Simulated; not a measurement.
What settings do to one calculation: Sc started on a K site in cubic perovskite KZnF3, 20 atoms, charge +2

unnamed code (PAW, plane waves), atoms fixed. The base input:

```yaml
crystal:
  lattice:
    - [8.104526, 0.000000, 0.000000]
    - [0.000000, 8.104526, 0.000000]
    - [0.000000, 0.000000, 4.052263]
  atoms:
    - { symbol: K, position: [0.004904, 0.986600, 0.983034] }
    - { symbol: K, position: [0.012449, 0.504962, 0.991195] }
    - { symbol: K, position: [0.480266, 0.996469, 0.001777] }
    - { symbol: Sc, position: [0.485273, 0.492066, 0.959123] }
    - { symbol: Zn, position: [0.264343, 0.251581, 0.460459] }
    - { symbol: Zn, position: [0.253886, 0.756508, 0.522596] }
    - { symbol: Zn, position: [0.754616, 0.244922, 0.517819] }
    - { symbol: Zn, position: [0.730668, 0.749570, 0.526944] }
    - { symbol: F, position: [0.263829, 0.231577, 0.047668] }
    - { symbol: F, position: [0.238760, 0.742162, 0.004555] }
    - { symbol: F, position: [0.756850, 0.233246, 0.998725] }
    - { symbol: F, position: [0.742068, 0.764310, 0.984017] }
    - { symbol: F, position: [0.012237, 0.246390, 0.493881] }
    - { symbol: F, position: [0.002950, 0.749014, 0.552105] }
    - { symbol: F, position: [0.515981, 0.249575, 0.452309] }
    - { symbol: F, position: [0.497903, 0.775078, 0.498395] }
    - { symbol: F, position: [0.239710, 0.002465, 0.457251] }
    - { symbol: F, position: [0.264052, 0.497305, 0.542757] }
    - { symbol: F, position: [0.768002, 0.998963, 0.492225] }
    - { symbol: F, position: [0.760441, 0.510460, 0.530832] }
kpoints:
  mp_grid: { grid: [2, 2, 2], shift: [0.5, 0.5, 0.5] }
hamiltonian:
  xc: pbesol
total_charge: 2
scf:
  occupations: { method: fermi_dirac, width: 0.01 }
output:
  forces: true
  eigenvalues: true
  populations: true
  charged_corrections: { epsilon: 8 }
```

Command:

```sh
dft run in.yaml --threads 8 --pin off --max-ram 13300MiB --runs-dir r --events-out ev --progress --plain
```

It converged in 13 iterations and 4.9 s of wall time on 8 threads of a Neoverse-V1 processor, on a host shared with other runs; peak host memory 0.87 GiB; largest force component 5.96 eV/Å. The cutoff was the default, 420 eV. The base isn't a converged reference: it has few k points, and its atoms are unrelaxed. Each run below changes the keys shown and caps the iterations.

```tsv
run	changed	ending	iterations	free energy less the base (meV per atom)	rms change of forces (eV/Å)	change of pressure (GPa)	wall time (s, shared host)
1	dr2_threshold 1e-09, dispersion d3bjatm, max_iter 100	converged	16	other zero	0.002	–	4.6 CPU
2	initial_magnetization 1, dispersion d3bjatm, max_iter 90	converged	15	other zero	0.002	–	13 CPU
3	ecutrho_ratio 3, max_iter 50	converged	13	0.1	0.000	–	5.1 CPU
4	mixing beta 0.1, max_iter 80	converged	14	0.0	0.000	–	4.1 CPU
5	n_extra_bands 0, max_iter 100	refused	–	–	–	–	–
6	mixing beta 0.03, max_iter 90	converged	22	0.0	0.000	–	6.9 CPU
7	n_extra_bands 0, max_iter 90	refused	–	–	–	–	–
8	initial_magnetization 8, max_iter 60	converged	15	0.0	0.000	–	11 CPU
```

«Other zero»: another functional, charge or dispersion term moves the zero of energy, so the difference says nothing of accuracy.

Which changes leave the result alone, and which of the same physical model moves the forces most?

The forces move by under 0.002 eV/Å in runs 3, 4, 6, 8. Among the runs with the same functional, charge and dispersion term, none moves them by over 0.01 eV/Å.

Why did some runs give no result?

- run 5: inconsistent input (scf.n_extra_bands, scf.occupations.method): n_bands = 84 leaves no empty band above the 84 bands per channel that the deck's 168 electrons occupy, and the occupations search for the Fermi level (a smearing at a finite width, or …
- run 7: inconsistent input (scf.n_extra_bands, scf.occupations.method): n_bands = 84 leaves no empty band above the 84 bands per channel that the deck's 168 electrons occupy, and the occupations search for the Fermi level (a smearing at a finite width, or …
